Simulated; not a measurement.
Theory: DFT PBE, scalar-relativistic, plane waves, PAW. All cells share a 420 eV cutoff and Γ-centred k meshes spaced at most about 0.3 Å⁻¹ (about 0.25 or finer for metals, 2π included). No spin polarisation.

All energies are static (0 K, no zero-point motion).

Compare these two cells of YbNb2W3, each relaxed at this level.

A.

```xyz
6
Lattice="2.8661 -4.8321 0.0000 2.8661 4.8321 0.0000 0.0000 0.0000 4.3714" Properties=species:S:1:pos:R:3 pbc="T T T"
Yb    2.8661    0.0000    0.0000
Nb    1.4331    2.4161    2.1857
Nb    1.4331   -2.4161    2.1857
W     2.8661    3.2669    0.0000
W     2.8661   -3.2669    0.0000
W     0.0000    0.0000    2.1857
```

B.

```xyz
6
Lattice="5.5955 0.0000 0.0000 -2.7978 4.8459 0.0000 0.0000 0.0000 4.4478" Properties=species:S:1:pos:R:3 pbc="T T T"
Yb    0.0000    0.0000    2.2239
Nb    2.7978    1.6153    2.2239
Nb    0.0000    3.2306    2.2239
W    -1.3989    2.4229    0.0000
W     1.3989    2.4229    0.0000
W     2.7978    0.0000    0.0000
```

Problem. Which is lower in energy, and by how much?

Solution. A is lower, by 16 meV/atom. A has space group Cmmm (No. 65), 20.2 Å³/atom and no gap on its mesh; B has space group P6/mmm (No. 191), 20.1 Å³/atom and no gap. Counting all near atoms (those within 1.25 times the shortest distance at each site; a plus sign parts nearer from farther groups; a slash parts the counts of unlike sites), A has Yb 18, Nb 8, W 8/6+6 and B has Yb 6+12, Nb 6+6, W 8. Even the lower one lies +0.38 eV/atom against the reference forms of the elements (uncorrected), so neither is stable at this level. In A, around Yb lie 6 W at 3.27 Å, 8 Nb at 3.56 Å and 4 W at 3.60 Å; Nb has 6 W at 2.75–2.81 Å, 2 Nb at 2.87 Å and 4 Yb at 3.56 Å; W on a site of symmetry m2m is surrounded by 2 W at 2.69 Å, 4 Nb at 2.75 Å, 1 W at 3.13 Å, 3 Yb at 3.27 Å and 2 W at 3.33 Å; 1 more site not described. In B, Yb is surrounded by 6 Nb at 3.23 Å and 12 W at 3.57 Å; around Nb lie 6 W at 2.75 Å, 3 Nb at 3.23 Å and 3 Yb at 3.23 Å; around W lie 4 Nb at 2.75 Å, 4 W at 2.80 Å and 4 Yb at 3.57 Å. Both come from invented guesses.

For metals, differences of a few meV/atom aren't resolved. Spin–orbit coupling, which can matter for W, is left out. The 4f shell of Yb is treated without a Hubbard U. Cells relaxed within their symmetry can be saddle points.
